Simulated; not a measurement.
All numbers below come from DFT PBE, scalar-relativistic, plane waves, PAW. All cells share a 420 eV cutoff and Γ-centred k meshes spaced at most about 0.3 Å⁻¹ (about 0.25 or finer for metals, 2π included). No spin polarisation.

All energies are static (0 K, no zero-point motion).

Two forms of RbGe2 were relaxed alike.

A.

```xyz
3
Lattice="-1.9084 1.9084 6.2881 1.9084 -1.9084 6.2881 1.9084 1.9084 -6.2881" Properties=species:S:1:pos:R:3 pbc="T T T"
Rb    0.0000    0.0000    0.0000
Ge    0.0000    1.9084    3.1440
Ge    1.9084    0.0000    3.1440
```

B.

```xyz
6
Lattice="3.6328 0.0000 0.0000 0.0000 3.6328 0.0000 0.0000 0.0000 13.0629" Properties=species:S:1:pos:R:3 pbc="T T T"
Rb    1.8164    1.8164    2.6504
Rb    1.8164    1.8164   10.4124
Ge    0.0000    0.0000    7.7887
Ge    1.8164    1.8164    6.5314
Ge    0.0000    0.0000    5.2741
Ge    0.0000    0.0000    0.0000
```

Question: Which form is favoured at zero pressure, and by what margin per atom?

Answer: A is lower, by 30 meV/atom. A has space group I4/mmm (No. 139), 30.5 Å³/atom and no gap on its mesh; B has space group P4/mmm (No. 123), 28.7 Å³/atom and no gap. Counting Ge atoms around Rb (those within 1.25 times the shortest such distance or 1.15 times the sum of covalent radii), A has Rb 8 and B has Rb 9. B holds Ge–Ge pairs (shortest 2.51 Å); in A the shortest Ge–Ge distance is 2.70 Å, near bonding range too. The lower one is the more open, so pressure narrows the difference. Even the lower one lies +0.14 eV/atom against the reference forms of the elements (uncorrected), so neither is stable at this level. In A, around Rb lie 8 Ge at 3.68 Å and 4 Rb at 3.82 Å; around Ge lie 4 Ge at 2.70 Å and 4 Rb at 3.68 Å. In B, Rb has 4 Rb at 3.63 Å and 9 Ge at 3.67–3.88 Å; Ge on a site of symmetry 4mm has 1 Ge at 2.51 Å, 4 Ge at 2.86 Å, 4 Ge at 3.63 Å and 4 Rb at 3.67 Å; Ge on a site of symmetry 4/mmm is surrounded by 8 Ge at 2.86 Å, 4 Ge at 3.63 Å and 2 Rb at 3.88 Å; 1 more site not described. Both come from invented guesses. The lowest form computed isn't among them: it has the ThSi2 type, space group I4_1/amd (No. 141), 31.0 Å³/atom and lies 70 meV/atom below the best shown.

Cells relaxed within their symmetry can be saddle points. Some structure types and database cells were kept out of the candidates from the start, so a known form may be missing.
